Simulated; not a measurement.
The calculation used DFT PBE, scalar-relativistic, plane waves, PAW. All cells share a 420 eV cutoff and Γ-centred k meshes spaced about 0.3 Å⁻¹ or finer (0.25 for metals, 2π included). No spin polarisation.

Temperature and zero-point effects are left out.

Compare these two cells of Na3Re2Te2, each relaxed at this level.

A.

Space group Cmmm (No. 65). a = 3.609 Å, b = 31.011 Å, c = 3.297 Å, α = 90.00°, β = 90.00°, γ = 90.00°
| atom | site | symmetry | x | y | z |
| --- | --- | --- | --- | --- | --- |
| Na | 4j | m2m | 0.5000 | 0.0978 | 0.5000 |
| Na | 2a | mmm | 0.0000 | 0.0000 | 0.0000 |
| Re | 4j | m2m | 0.5000 | 0.2243 | 0.5000 |
| Te | 4i | m2m | 0.0000 | 0.1712 | 0.0000 |

B.

Space group C2/m (No. 12). a = 10.085 Å, b = 4.681 Å, c = 6.946 Å, α = 90.00°, β = 101.26°, γ = 90.00°
```json
{"atom": "Na", "site": "4i", "symmetry": "m", "x": "0.8701", "y": "0.5000", "z": "0.2457"}
{"atom": "Na", "site": "2a", "symmetry": "2/m", "x": "0.0000", "y": "0.0000", "z": "0.0000"}
{"atom": "Re", "site": "4i", "symmetry": "m", "x": "0.6076", "y": "0.5000", "z": "0.4594"}
{"atom": "Te", "site": "4i", "symmetry": "m", "x": "0.6658", "y": "0.0000", "z": "0.2665"}
```

**Question.** Which would you expect to be lower, and how large is the difference?

**Answer.** B is lower, by 135 meV/atom. A has space group Cmmm (No. 65), 26.4 Å³/atom and no gap on its mesh; B has space group C2/m (No. 12), 23.0 Å³/atom and no gap. Counting Na or Re atoms around Te (for each partner element, those within 1.25 times its shortest distance or 1.15 times the sum of covalent radii, where it is the nearest in units of that sum or under 1.3; a plus sign parts groups by distance over the sum of covalent radii), A has Te 8+2 and B has Te 10. The denser one is the lower, and pressure would at first widen the difference. Even the lower one lies +0.17 eV/atom against the reference forms of the elements (uncorrected), so neither is stable at this level. In A, around Na on a site of symmetry m2m lie 2 Na at 3.30 Å, 4 Te at 3.34 Å, 2 Na at 3.61 Å, 4 Na at 3.90 Å and 1 Re at 3.92 Å; Re is surrounded by 2 Re at 2.41 Å, 4 Te at 2.95 Å, 2 Re at 3.30 Å, 2 Re at 3.61 Å, 2 Te at 3.64 Å and 1 Na at 3.92 Å; Te has 4 Re at 2.95 Å, 2 Te at 3.30 Å, 4 Na at 3.34 Å, 2 Te at 3.61 Å and 2 Re at 3.64 Å; 1 more site not described. In B, Na on a site of symmetry m is surrounded by 1 Te at 2.96 Å, 2 Re at 3.09 Å, 2 Te at 3.14 Å, 1 Re at 3.28 Å, 2 Na at 3.31 Å, 2 Re at 3.47 Å and 2 Te at 3.48–3.51 Å; Re has 1 Re at 2.35 Å, 3 Te at 2.67–2.82 Å, 4 Na at 3.09–3.28 Å and 2 Na at 3.47 Å; around Te lie 3 Re at 2.67–2.82 Å, 1 Na at 2.96 Å, 4 Na at 3.14–3.24 Å and 2 Na at 3.48–3.51 Å; 1 more site not described. Both come from trial cells of a structure search.

These runs have no spin–orbit coupling, which can matter for Re and Te. Trial moments fell under 0.15 μB along the way in Cmmm and C2/m; another start might hold them. With atoms moved at random, B came back. A had no clear such test and can be a saddle point.

Wall time of the runs, where recorded: PBE single point (2 runs, 7 atoms), 43 s to 2.3 min each on one thread; PBE cell relaxation (2 runs, 7 atoms), 5.5 to 13 min each on one thread; PBE phonon run, 38 min on 3 threads. They ran on Arm Neoverse V1. Launch command of the longest: `dft run input.yaml --threads 3 --pin off --max-ram 7680MiB --backend cpu --events-out ev --progress --plain --runs-dir out`. Each time covers all that its run computed. The hosts were shared with other jobs. The program was a development build.
